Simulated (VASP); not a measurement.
Input of a VASP 6.6.1 run:

File INCAR:

```
SYSTEM = Sc
  ALGO = Normal
  EDIFF = 1E-7
  ENCUT = 520
  GGA = CA
  ISIF = 2
  ISMEAR = 1
  KPAR = 4
  LASPH = .True.
  LCHARG = .False.
  LREAL = .False.
  LWAVE = .False.
  NBANDS = 78
  NELM = 100
  PREC = Accurate
  SIGMA = 0.1
```

File KPOINTS:

```
k-points
0
Gamma
  17 17 3
  0 0 0
```

POSCAR

```
Sc                                      
1.0
    3.2219523100      0.0000000000      0.0000000000
   -1.6109761500      2.7902925800      0.0000000000
    0.0000000000      0.0000000000     30.2950886826
  Sc            
    12
Direct
     0.0000000000000000    0.0000000000000000    0.0004819264276104
     0.3333330000000032    0.6666669999999968    0.0839731614984071
     0.0000000000000000    0.0000000000000000    0.1660268385015929
     0.3333330000000032    0.6666669999999968    0.2495180735723896
     0.6666669999999968    0.3333330000000032    0.3338152564276125
     0.0000000000000000    0.0000000000000000    0.4173065014984029
     0.6666669999999968    0.3333330000000032    0.4993601685015950
     0.0000000000000000    0.0000000000000000    0.5828514035723916
     0.3333330000000032    0.6666669999999968    0.6671485964276084
     0.6666669999999968    0.3333330000000032    0.7506398314984049
     0.3333330000000032    0.6666669999999968    0.8326934985015972
     0.6666669999999968    0.3333330000000032    0.9161847435723874
```

Potentials or basis: VASP PAW LDA potentials, release 64 (Sc_sv).

Launch:

```sh
$ cat potpaw_LDA.64/Sc_sv/POTCAR > POTCAR
$ mpirun -np 4 vasp_std > vasp.out
```

Problem. Estimate the pressure.

Solution. -0.7 GPa.

Problem. What does it give for the band gap on the k mesh?

Solution. None (metal or under the smearing width).

Problem. What does it give for the largest force?

Solution. 0.010 eV/Å.

Stress tensor (GPa, compression positive):
```
-1.08  0.00  0.00
 0.00 -1.08  0.00
 0.00  0.00  0.01
```

The LDA single point behind this (12 atoms in its input) needed 14 min of wall time on 4 MPI ranks of Intel Xeon Platinum 8259CL (Skylake/Cascade Lake). The host was shared with other jobs, which can slow a run.
